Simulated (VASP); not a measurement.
Crystal: BeB.

```
Be B
1.0
     2.58357    0.00000    0.00000
     0.00000    2.58357    0.00000
     0.00000    0.00000    2.58357
Be B
1 1
Cartesian
  0.0000 0.0000 0.0000
  1.2918 1.2918 1.2918
```

The cell was built by a generator and needn't be a form met in nature.

The cell isn't the ideal one: species swapped into the MnNi type (Pm-3m, No. 221).

| Item | Value |
| --- | --- |
| Program | VASP 6.6.1 |
| Task | relaxation of cell and atoms |
| Functional | PBE |
| Potentials or basis | VASP PAW PBE potentials, release 64 (Be, B) |
| Cutoff | 600 eV |
| k mesh | 6 × 6 × 6 |
| Occupations | gaussian, width 0.1 eV |
| Spin | no spin polarisation |

At the start: pressure -25.4 GPa; volume 8.62 Å³/atom.

Q: How do energy, volume and symmetry change on relaxing?

A: Over 3 steps the energy falls by 157.9 meV/atom and the volume is 6.94 Å³/atom (-19.5 %); space group Pm-3m (No. 221, to 0.05 Å).

The path:
| step | energy change (eV) | largest force (eV/Å) | pressure (GPa) | volume (Å³) |
| --- | --- | --- | --- | --- |
| 1 | 0.0000 | 0.0000 | -25.36 | 17.24 |
| 2 | -0.3144 | 0.0000 | -2.27 | 14.06 |
| 3 | -0.3158 | 0.0000 | -0.15 | 13.88 |

Final structure:
```
CELL_PARAMETERS angstrom
2.40327 0.00000 0.00000
0.00000 2.40327 0.00000
0.00000 0.00000 2.40327
ATOMIC_POSITIONS crystal
Be 0.00000 0.00000 0.00000
B 0.50000 0.50000 0.50000
```

Caveat: the k mesh is coarse (spacing up to 0.41 Å⁻¹), so the values aren't converged; the volume moved by over 15 % at a fixed basis, so the end points are rough.

Run time: the PBE cell relaxation behind this (2 atoms in its input) needed 5.7 s on one MPI rank of Intel Xeon Platinum 8259CL (Skylake/Cascade Lake). The command was `mpirun -np 1 vasp_std > vasp.out`. The host was shared, so the time is rough.
